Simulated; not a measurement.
NaSbSe2, ordered on the rocksalt lattice (R-3m) with 4 atoms a cell, relaxed with r2SCAN. It is trigonal, R-3m (No. 166); conventional cell a = 4.125 Å, c = 21.061 Å, 25.86 Å³ an atom. Around Na lie 6 Se at 3.02 Å; around Sb lie 6 Se at 2.90 Å; around Se lie 3 Sb at 2.90 Å and 3 Na at 3.02 Å.

The axes x, y and z are those of this cell:
```yaml
crystal:
  lattice:
    - [2.06244, 1.19075, 7.02045]
    - [-2.06244, 1.19075, 7.02045]
    - [0.00000, -2.38150, 7.02045]
  atoms:
    - { symbol: Na, position: [0.00000, 0.00000, 0.00000] }
    - { symbol: Sb, position: [0.50000, 0.50000, 0.50000] }
    - { symbol: Se, position: [0.24484, 0.24484, 0.24484] }
    - { symbol: Se, position: [0.75516, 0.75516, 0.75516] }
```

Unstrained: PBE gives an indirect gap of 0.654 eV, from Γ–S₀ (0.50 of the way from Γ) to T; the least direct gap is 0.923 eV at T. With r2SCAN the valence top lies at Γ–S₀ (0.50 of the way from Γ) and the conduction bottom at T, 0.928 eV higher; the smallest vertical gap, at T, is 1.164 eV. Meshes: PBE 8×8×8, r2SCAN 8×8×8. Strains are changes of length per length. After each strain the atoms were relaxed again with r2SCAN within the symmetry that the strain leaves, so tilts or polar shifts that break it weren't tested; points keep the names that they have in the unstrained zone. Values at 0 K without nuclear motion; spin polarisation is off, and the phase may be a hypothetical one.

**Question.** Apply biaxial +2.57 % in x and y, z held. How far does the gap move, against the unstrained cell?

**Answer.** r2SCAN: the gap goes from 0.928 to 0.766 eV (-0.162 eV); the edges go from Γ–S₀ (0.50) → T to Γ–S₀ (0.59) → T. The r2SCAN energy rises by 11.3 meV an atom.

No spin-orbit coupling is included; it can move band edges with weight on the heavy atoms by tenths of an eV.

Where an edge lies off the special points, it is a point of the mesh or the k point where a search put PBE's edge or least direct gap, reused for the other functionals, whose own edges may lie a little apart.

Wall-clock times with 4 atoms in the input: PBE band structure, 7.4 s on 2 threads; r2SCAN single point (2 runs), 8.5 to 15 s each on 2 to 4 threads; r2SCAN relaxation, 29 s on 2 threads; PBE relaxation, 33 s on 2 threads. They ran on Arm Neoverse V2 (where recorded). Each time covers all that its run computed. Some hosts were shared with other jobs. The program was a development build.
